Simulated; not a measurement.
# P started in the widest void in chalcopyrite ZnSnP2, 65 atoms, charge +1

All numbers come from an electronic-structure code (PAW, plane waves, no spin–orbit coupling) at the single k point (¼, ¼, ¼) without its symmetry partners. The atoms were relaxed with PBEsol in a fixed cell; other functionals are single points on those atoms unless said otherwise. The valence top and gap of the host come from its small cell on a dense mesh, with the band extrema sought between the mesh points, lined up by the mean potential, PBEsol gap 0.80 eV, HSE06 gap 1.72 eV. The charge correction uses an assumed dielectric constant of 10.

Cell: a = 11.244 Å, b = 11.244 Å, c = 11.281 Å, α = 90.00°, β = 90.00°, γ = 90.00°.

Nearest atoms after relaxation, from the placed atom (for vacancies from the middle of the vacant sites): P at 2.20 Å, P at 2.20 Å, Zn at 2.26 Å, Sn at 2.94 Å, Sn at 3.01 Å, P at 3.15 Å, Zn at 3.28 Å, P at 3.46 Å.

Chemical potentials μ are those of reference phases of the elements at zero temperature by the same functional (the usual solids, diamond for C, grey Sn, and the molecules H2, N2, O2, F2, Cl2, Br2 and S8).

```
functional  E(defect) − E(host) − Σ nμ + q·E_VBM (eV)  monopole (eV)  alignment (eV)  formation energy at E_F = VBM (eV)  moment (μB)             wall time, shared host
    PBEsol                                       2.19           0.18            0.03                                2.40  0 (no spin)  18 s on NVIDIA GB200 (relaxation)
     HSE06                                       2.33           0.18            0.04                                2.55  0 (no spin)               27 s on NVIDIA GB200
```

HSE06 one-electron levels near the gap (the ten most localised at most), from the host's valence top, not corrected for the charge's images:

| level (eV) | spin | filling | atoms sharing it | element of the atom with most weight |
| --- | --- | --- | --- | --- |
| -0.24 | both | 2.00 | 49.9 | spread |
| -0.18 | both | 2.00 | 50.8 | spread |
| 0.07 | both | 2.00 | 11.9 | P |
| 1.99 | both | 0.00 | 17.1 | Sn |

All elements are taken at their own reference at once; growth conditions shift these energies, within the limits that competing phases set.

One k point and a cell of this size can leave errors of several tenths of an eV in such numbers.
